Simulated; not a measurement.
**Relaxing scandium (bcc)**

Level of theory: DFT, PBE, plane waves (420 eV) with PAW, scalar-relativistic.

k-point mesh 12×12×12, Fermi-Dirac smearing 0.1 eV, no spin polarisation. Cell and atoms relax.

Starting structure:

```yaml
crystal:
  lattice:
    - [-1.8420678645, 1.8420678645, 1.8420678645]
    - [1.8420678645, -1.8420678645, 1.8420678645]
    - [1.8420678645, 1.8420678645, -1.8420678645]
  atoms:
    - { symbol: Sc, position: [0.0, 0.0, 0.0] }
hamiltonian:
  xc: pbe
  pseudopotentials:
    kind: paw
    paw:
      Sc: "pseudopotentials/Sc.paw"
basis:
  ecutwfc: 420
  fft_grid_basis: typed
kpoints:
  mp_grid: { grid: [12, 12, 12], shift: [0, 0, 0] }
magnetization:
  spin_polarized: false
scf:
  occupations: { method: fermi_dirac, width: 0.1 }
relax:
  max_steps: 60
  f_tol: 0.01
  cell: {}
```

Task: The pressure at the start is -0.1 GPa. By how much does the volume change?

Result: From 25.00 to 24.94 Å³ per atom, -0.3 %. The final cell has a = 3.681 Å.

Task: How much energy does the relaxation gain?

Result: 0.0 meV per atom.

Path of the relaxation (the plane waves are chosen anew near the end, which can shift the energy a little):

```
step  E − E(final) (meV/atom)  V (Å³/atom)  P (GPa)  max force (eV/Å)
   0                     0.02       25.002    -0.12             0.000
   1                    -0.01       24.939     0.01             0.000
   2                     0.00       24.939     0.01             0.000
```

The PBE relaxation behind this needed 3.6 s of wall time on one thread (processor not recorded). The program was a development build.
